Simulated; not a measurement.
Computed with DFT PBE, scalar-relativistic, plane waves, PAW. All cells share a 420 eV cutoff and Γ-centred k meshes spaced about 0.3 Å⁻¹ or finer (0.25 for metals, 2π included). No spin polarisation.

These are static total energies at zero pressure.

Two relaxed structures of Ta6Mo:

A.

```
CELL_PARAMETERS angstrom
0.00000 4.11057 4.11057
4.11057 0.00000 4.11057
4.11057 4.11057 0.00000
ATOMIC_POSITIONS crystal
Ta 0.50000 0.00000 0.00000
Ta 0.00000 0.50000 0.50000
Ta 0.00000 0.50000 0.00000
Ta 0.50000 0.00000 0.50000
Ta 0.00000 0.00000 0.50000
Ta 0.50000 0.50000 0.00000
Mo 0.50000 0.50000 0.50000
```

B.

```
CELL_PARAMETERS angstrom
2.33559 1.34845 6.61832
-2.33559 1.34845 6.61832
0.00000 -2.69690 6.61832
ATOMIC_POSITIONS crystal
Ta 0.85916 0.85916 0.85916
Ta 0.56978 0.56978 0.56978
Ta 0.14083 0.14083 0.14083
Ta 0.43023 0.43023 0.43023
Ta 0.71271 0.71271 0.71271
Ta 0.28729 0.28729 0.28729
Mo 0.00000 0.00000 0.00000
```

**Question.** Which would you expect to be lower, and how large is the difference?

**Answer.** B is lower, by 0.64 eV/atom. A has space group Fm-3m (No. 225), 19.8 Å³/atom and no gap on its mesh; B has Ta and Mo ordered on bcc sites, space group R-3m (No. 166), 17.9 Å³/atom and no gap. Counting all near atoms (those within 1.25 times the shortest distance at each site; a plus sign parts nearer from farther groups), A has Ta 10, Mo 12 and B has Ta 8+6, Mo 8+6. The denser one is the lower, and pressure would at first widen the difference. Both come from trial cells of a structure search.

These runs have no spin–orbit coupling, which can matter for Ta. Trial moments fell under 0.15 μB along the way in Fm-3m and R-3m; another start might hold them. With atoms moved at random, B came back. A had no clear such test and can be a saddle point.

Wall times with 7 atoms in the input, where recorded: PBE single point (2 runs), 18 to 67 s each; PBE cell relaxation (2 runs), 30 s to 8.8 min each. They ran on one thread of Arm Neoverse V2. Launch command: `dft run input.yaml --threads 1 --pin off --max-ram 2560MiB --backend cpu --events-out ev --progress --plain --runs-dir out`. The times give a sense of scale, and aren't a controlled comparison. The hosts were shared, so the times are rough. The program was a development build.
